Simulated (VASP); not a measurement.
# A VASP 6.6.1 single-point calculation on RbCl

INCAR

```
EDIFF = 1E-7
SIGMA = 0.02
NBANDS = 15
ISMEAR = -1
LCHARG = .FALSE.
ENCUT = 520
IBRION = -1
ISIF = 2
NELM = 91
LASPH = .TRUE.
GGA = QQ
LREAL = .FALSE.
LWAVE = .FALSE.
NSW = 0
PREC = Accurate
```

KPOINTS

```
KPOINTS created by Atomic Simulation Environment
0
Gamma
6 6 6
0 0 0
```

POSCAR

```
Rb Cl
 1.0000000000000000
     0.0495871922749999    3.3058128185750002    3.3058128185746249
     3.3058128185750002    0.0495871922749999    3.3058128185746249
     3.3554000107999999    3.3554000107999999   -0.0000000000507502
 Rb  Cl
   1   1
Cartesian
  0.0000000000000000  0.0000000000000000  0.0000000000000000
  3.3554000108249999  3.3554000108249995  3.3058128185492492
```

The recommended PBE PAW datasets give the neutral cell 16 valence electrons.

Command

```
mpirun -np 1 vasp_std
```

Standard output (part)

```
POSCAR found type information on POSCAR RbCl
 POSCAR found :  2 types and       2 ions
|     EEEEEEE  RRRRRR   RRRRRR   OOOOOOO  RRRRRR      ###     ###     ###     |
|     E        R     R  R     R  O     O  R     R     ###     ###     ###     |
|     E        R     R  R     R  O     O  R     R     ###     ###     ###     |
|     EEEEE    RRRRRR   RRRRRR   O     O  RRRRRR       #       #       #      |
|     E        R    R   R    R   O     O  R    R      ###     ###     ###     |
|     EEEEEEE  R     R  R     R  OOOOOOO  R     R     ###     ###     ###     |
|     Error: One of the selected functionals does not exist.                  |
|       ---->  I REFUSE TO CONTINUE WITH THIS SICK JOB ... BYE!!! <----       |
```

VASP stopped before the first electronic step.

Q: Why shouldn't this run be trusted?

A: Unknown functional word. VASP stopped before the first electronic step.

Cost: the VASP run behind this (2 atoms in its input) lasted 0.8 s of wall time on one MPI rank of Intel Xeon Platinum 8488C. The host was shared with other jobs.
